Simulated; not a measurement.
Level of theory: DFT PBE, scalar-relativistic, plane waves, PAW. The screen uses 420 eV, coarse Γ-centred meshes (up to 0.6 Å⁻¹ on the start cell), Gaussian smearing of 0.2 eV, tolerances of 0.08 eV/Å and 0.8 GPa and 16 steps at most, with the symmetry of each start kept. No spin polarisation. Energies are free energies per atom, good to about 0.1 eV/atom between metallic cells, end volumes are rough, and groups of ends are read at 0.1 Å.

Two unrelaxed guesses for SiB:

Cell 1.

```cif
data_structure
_symmetry_space_group_name_H-M 'R-3m:H'
_symmetry_Int_Tables_number 166
_cell_length_a 4.0378
_cell_length_b 4.0378
_cell_length_c 5.9824
_cell_angle_alpha 90.000
_cell_angle_beta 90.000
_cell_angle_gamma 120.000
_cell_volume 84.47
loop_
_atom_site_label
_atom_site_type_symbol
_atom_site_symmetry_multiplicity
_atom_site_Wyckoff_symbol
_atom_site_fract_x
_atom_site_fract_y
_atom_site_fract_z
_atom_site_occupancy
Si1 Si 3 a 0.00000 0.00000 0.00000 1
B1 B 3 b 0.33333 0.66667 0.16667 1
```

Cell 2.

```cif
data_structure
_symmetry_space_group_name_H-M 'P6/mmm'
_symmetry_Int_Tables_number 191
_cell_length_a 2.4693
_cell_length_b 2.4693
_cell_length_c 4.7031
_cell_angle_alpha 90.000
_cell_angle_beta 90.000
_cell_angle_gamma 120.000
_cell_volume 24.84
loop_
_atom_site_label
_atom_site_type_symbol
_atom_site_symmetry_multiplicity
_atom_site_Wyckoff_symbol
_atom_site_fract_x
_atom_site_fract_y
_atom_site_fract_z
_atom_site_occupancy
Si1 Si 1 a 0.00000 0.00000 0.00000 1
B1 B 1 b 0.00000 0.00000 0.50000 1
```

Problem. Which is lower as given, and which after relaxing?

Solution. As given, cell 2 is lower by 0.17 eV/atom. Relaxed, cell 1 is lower by 0.52 eV/atom, so the order turns round. Cell 1 goes from R-3m at 14.1 Å³/atom to Fm-3m at 10.1 Å³/atom and gains 0.87 eV/atom. Cell 2 goes from P6/mmm at 12.4 Å³/atom to P6/mmm at 11.3 Å³/atom and gains 0.19 eV/atom. The closest pair in cell 1 goes from Si–B at 2.54 Å to Si–B at 2.16 Å. The closest pair in cell 2 goes from Si–B at 2.35 Å to Si–B at 2.10 Å. At the end: counting B atoms around Si (those within 1.25 times the shortest such distance or 1.15 times the sum of covalent radii), cell 1 has Si 6 and cell 2 has Si 2. Cell 2 holds Si–Si nets (shortest 2.49 Å); in cell 1 the shortest Si–Si distance is 3.06 Å. The lowest end among all the guesses of this search lies 0.23 eV/atom under the better of the two.

Run times: of two of the runs behind this (PBE cell relaxation; inputs of 2 atoms), the shorter took 3.8 s of wall time and the longer 9.6 s, on one thread of Intel Xeon Platinum 8375C (Ice Lake). Launch command: `dft run input.yaml --threads 1 --pin off --max-ram 2560MiB --backend cpu --events-out ev --progress --plain --runs-dir out`. The hosts were shared with other jobs. The program was a development build.
